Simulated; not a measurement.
The cell is an ordered 4-atom cell of CuLaS2 on the rocksalt lattice (P4/mmm); cell and atoms were relaxed with r2SCAN. The symmetry is P4/mmm (No. 123, tetragonal); a = 4.052 Å, c = 5.512 Å in the conventional setting, 22.63 Å³ an atom. Around Cu lie 6 S at 2.76–2.87 Å; around S lie 2 Cu at 2.76 Å and 4 La at 2.87 Å; around La lie 6 S at 2.76–2.87 Å; around S lie 2 La at 2.76 Å and 4 Cu at 2.87 Å.

```xyz
4
Lattice="4.0520 0.0000 0.0000 0.0000 4.0520 0.0000 0.0000 0.0000 5.5122" Properties=species:S:1:pos:R:3 pbc="T T T"
Cu    0.0000    0.0000    0.0000
S     0.0000    0.0000    2.7561
La    2.0260    2.0260    2.7561
S     2.0260    2.0260    0.0000
```

3 runs of the program on this cell differ in the functional (and in the settings that go with it). Levels are in eV from each run's valence top; v1 is the last filled band, c1 the first empty one.

Run A, mean stress -5.0 GPa (compression positive):
```
point     v2     v1     c1    c2
    Γ  -1.58  -1.34  -0.42  0.08
    X  -0.97  -0.04   1.97  2.21
    M  -1.39  -1.28   0.19  0.98
    Z  -1.38  -1.31  -0.49  2.19
    R  -0.20   0.00   1.71  1.94
    A  -1.38  -1.32   2.26  2.26
```

Run B, mean stress 0.0 GPa (compression positive):
```
point     v2     v1     c1    c2
    Γ  -1.49  -1.47  -0.21  0.68
    X  -1.01  -0.03   2.41  2.65
    M  -1.29  -1.27   0.76  1.23
    Z  -1.30  -1.14  -0.26  2.63
    R  -0.18   0.00   2.13  2.37
    A  -1.26  -1.17   2.74  2.74
```

Run C, mean stress +0.7 GPa (compression positive):
```
point     v2     v1    c1    c2
    Γ  -1.49  -1.33  0.33  1.63
    X  -1.06   0.00  3.91  4.05
    M  -1.88  -1.29  1.82  1.82
    Z  -1.69  -1.53  0.31  3.23
    R  -0.25  -0.03  3.38  3.81
    A  -1.74  -1.54  3.82  3.82
```

Q: Match the runs to LDA, r2SCAN, HSE06.

A: A is LDA, B is r2SCAN, C is HSE06. In order of the gap: LDA none (overlap 0.49), r2SCAN none (overlap 0.26), HSE06 0.31 eV. The stress vanishes for r2SCAN, which relaxed the cell.

All values are calculated for a non-magnetic cell, which may be hypothetical.

The runs are scalar-relativistic, without spin-orbit coupling.

The program warns that its thresholds are loose for a hybrid's stress.

Where bands overlap, v1 and c1 are numbered by the electron count and aren't everywhere filled or empty.

Overlapping bands make a metal at that level, for which these meshes are coarse; small forces, stresses and energy differences are uncertain. A small overlap in a semilocal functional can be an artefact that a hybrid or GW lifts.

The meshes of the hybrids are coarse, so their gaps aren't converged to the digits shown.

Time and hardware: 6 timed runs behind this (inputs of 4 atoms) took 5.4 s to 2 min of wall time each (median 14 s), on 2 threads of Arm Neoverse V1. Of these: LDA single point, 5.4 s; r2SCAN single point, 12 s; r2SCAN relaxation, 26 s; HSE06 single point, 2 min. Launch command: `dft run input.yaml --threads 2 --pin off --max-ram 2211MiB --backend cpu --events-out ev --progress --plain --runs-dir out`. The times give a sense of scale, and aren't a controlled comparison. The hosts were shared, so the times are rough. The program was a development build.
